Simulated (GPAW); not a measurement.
The system is CuO.

```
Cu O
1.0
     3.42205    0.00000    0.00000
     0.00000    3.42205    0.00000
     0.00000    0.00000    4.26046
Cu O
2 2
Direct
  0.00000 0.50000 0.00000
  0.50000 0.00000 0.50000
  0.00000 0.00000 0.25000
  0.00000 0.00000 0.75000
```

Measurements of this composition are mostly on another form, of space group No. 15.

Base run:

* Program: GPAW 26.7.0
* Functional: r2SCAN
* Potentials or basis: GPAW PAW data sets (gpaw-data 1.2.1)
* Cutoff: 800 eV
* Basis: pw
* k mesh: 6 × 6 × 5
* Occupations: fermi-dirac, width 0.05 eV
* Spin: no spin polarisation

Its results: band gap on the k mesh none (metal or under the smearing width); pressure -6.5 GPa.

The run is repeated on the same cell with these changes: hubbard terms from none to Cu d U = 8 eV. What comes out?

Band gap on the k mesh none (metal or under the smearing width); pressure -5.2 GPa.

Caveats: with this Cu data set, volumes or pressures lay over 1.5 % or 2 GPa off other programs in two to four cells of ten; the PAW data sets were made with another functional, which shifts forces and pressure a little; the run has no spin polarisation; semilocal functionals often make such compounds metallic where correlation or magnetic order opens a gap, which also shifts bond lengths (some runs); U without spin polarisation on a metal has little footing (some runs).

Cost: one of the runs behind this, the r2SCAN+U single point (4 atoms in its input), took 4.8 min (wall time) on one thread of Arm Neoverse V1. The host was shared, so the time is rough.
